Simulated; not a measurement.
Input

```yaml
crystal:
  lattice:
    - [0.0, 2.2200048176, 2.2200048176]
    - [2.2200048176, 0.0, 2.2200048176]
    - [2.2200048176, 2.2200048176, 0.0]
  atoms:
    - { symbol: Li, position: [0.0, 0.0, 0.0] }
hamiltonian:
  xc: rpbe
  pseudopotentials:
    kind: paw
    paw:
      Li: "pseudopotentials/Li.paw"
basis:
  ecutwfc: 420
  fft_grid_basis: typed
kpoints:
  mp_grid: { grid: [14, 14, 14], shift: [0, 0, 0] }
magnetization:
  spin_polarized: false
scf:
  occupations: { method: fermi_dirac, width: 0.1 }
  lower_state_search: "off"
output:
  stress: true
  write_density: true
  write_potential: true
  elf: true
  volumetric_format: npy
```

and its output:

```
Engine: dft, aarch64-unknown-linux-gnu
Pseudopotentials: kind: paw
Pseudopotential: Li, paw, valence charge 3, recommended cutoff 420 eV (normal) 
Functional definition: RPBE
  parameter kappa = 0.804
  parameter beta = 0.06672455060314922
  exchange = rpbe_x(kappa = kappa, mu = beta*pi^2/3)
  correlation = pbe_c(beta = beta)
Crystal: 1 atoms, lattice volume = 21.882 Å³
Basis set: ecut = 420 eV, 411 PW (Γ)
Bands: 6, of which v1, the nominal top of the filled ones, is band 2 counted from 1 (1 counted from 0)
Symmetry: 48 space group operations
Space group: Fm-3m (ITA 225), of the structure as read, at distance tolerance 2.8e-5 Å
k-points: 104 of 2744
Non-local potential: Li, projectors of the file, l = 0: 3, l = 1: 2, l = 2: 1
PAW form: soft (Blöchl's): semilocal exchange-correlation on the pseudo side does not see the compensation charge
PAW one-centre angular grid: Li, 110 points (default); XC on 64 Gauss nodes
Initial density: superposition of atomic densities (neutral atoms: chi_scale 0, normalization atom), corrected by the library's trained network
Initial wavefunctions: pseudopotential atomic-orbital guess
Functional: x = rpbe, c = pbe(β = 0.06672455060314922)
SCF iter   1: F=—  HF=-205.449308 eV  |F-HF|=—  |Δ(HF+E_count)|=         —  Δρ=1.16e-3  dr2=8.42e-5  ethr=1.77e-3  ⟨swp⟩=4.2  Hψ=4802  notcnv=0
SCF iter   2: F=—  HF=-205.449034 eV  |F-HF|=—  |Δ(HF+E_count)|=   2.74e-4  Δρ=4.81e-4  dr2=1.50e-5  ethr=2.81e-6  ⟨swp⟩=2.1  Hψ=1573  notcnv=0
SCF iter   3: F=—  HF=-205.448988 eV  |F-HF|=—  |Δ(HF+E_count)|=   4.63e-5  Δρ=2.21e-5  dr2=1.03e-7  ethr=5.01e-7  ⟨swp⟩=2.3  Hψ=787  notcnv=0
iter 4 did not close the SCF: its close was put off for the readings that it lacked (scf_convergence_deferred on its scf_iter line)
SCF iter   4: F=-205.448988 eV  HF=-205.448988 eV  |F-HF|=3.44e-9  |Δ(HF+E_count)|=   4.17e-8  Δρ=4.91e-6  dr2=2.04e-9  ethr=3.43e-9  ⟨swp⟩=2.3  Hψ=789  notcnv=0
iter 5 did not close the SCF: its close was put off for the readings that it lacked (scf_convergence_deferred on its scf_iter line)
SCF iter   5: F=-205.448988 eV  HF=-205.448988 eV  |F-HF|=8.24e-13  |Δ(HF+E_count)|=   2.67e-9  Δρ=5.03e-7  dr2=2.85e-11  ethr=6.78e-11  ⟨swp⟩=2.6  Hψ=785  notcnv=0
SCF iter   6: F=-205.448988 eV  HF=-205.448988 eV  |F-HF|=0.00e0  |Δ(HF+E_count)|=  4.41e-12  Δρ=2.52e-8  dr2=7.10e-14  ethr=1.00e-12  ⟨swp⟩=2.0  Hψ=1912  notcnv=0
SCF 1 converged in 6 iterations: F = -205.448988 eV  dr2 = 7.10e-14
SCF converged after 6 iterations
Free energy (F): -205.448988 eV
Harris-Foulkes:  -205.448988 eV  (|F-HF|=0.00e0)
Internal energy: -205.434309 eV  (E = F + TS)
E sigma→0 (E₀):  -205.441648 eV
Entropy (-TS):   -0.014678 eV (-14.678 meV/atom)
Fermi energy:    0.831373 eV
--- Per-component energies (eV) ---
  E_band       = -92.425107
  E_kinetic    = 20.960040
  E_local      = -134.562840  (includes V_loc(G=0)·N_el)
  E_nonlocal   = -33.312001
  E_hartree    = 40.042594
  E_xc         = -10.058124
  E_vxc        = -12.841977  (∫ρ·V_xc dr)
  E_paw        = -21.591592  (= ΣΔE_a)
  E_vpaw       = -12.753539  (= ΣTr[D̂ρ^β])
  E_aug_tail   = 0.000023  (compensation charges beyond the density's cutoff)
  E_ewald      = -66.912411
  E_smearing   = -0.014678  (= −TS)
  E_closure    = 0.000000  (closes the sum)
  Σ components = -205.448988   (vs F -205.448988, Δ=0.00e0)
--- Stress (GPa, compression-positive) ---
       -0.488297       0.000000      -0.000000
        0.000000      -0.488297       0.000000
        0.000000       0.000000      -0.488297
  P = ⅓ Tr σ = -0.4883 GPa (-4.883 kbar)
--- Band table (eV; the first three rows and the last of 104) ---
  k-point 0: bands = ["-45.9727", "-2.6394", "14.5849", "14.5849", "14.5849", "18.2053"]
  k-point 1: bands = ["-45.9721", "-2.5500", "13.6163", "14.3844", "14.3844", "17.5068"]
  k-point 2: bands = ["-45.9703", "-2.2818", "11.6018", "13.9659", "13.9659", "17.5034"]
  k-point 103: bands = ["-45.9557", "3.7203", "4.7828", "5.0671", "8.9506", "16.9911"]
```

Command:

```sh
dft run input.yaml --threads 2 --pin off --max-ram 5120MiB --backend cpu --events-out ev --progress --plain --runs-dir out
```

On 2 threads of Arm Neoverse V2 (shared host) this took about 0.64 s of wall time and 1.1 s of CPU time.
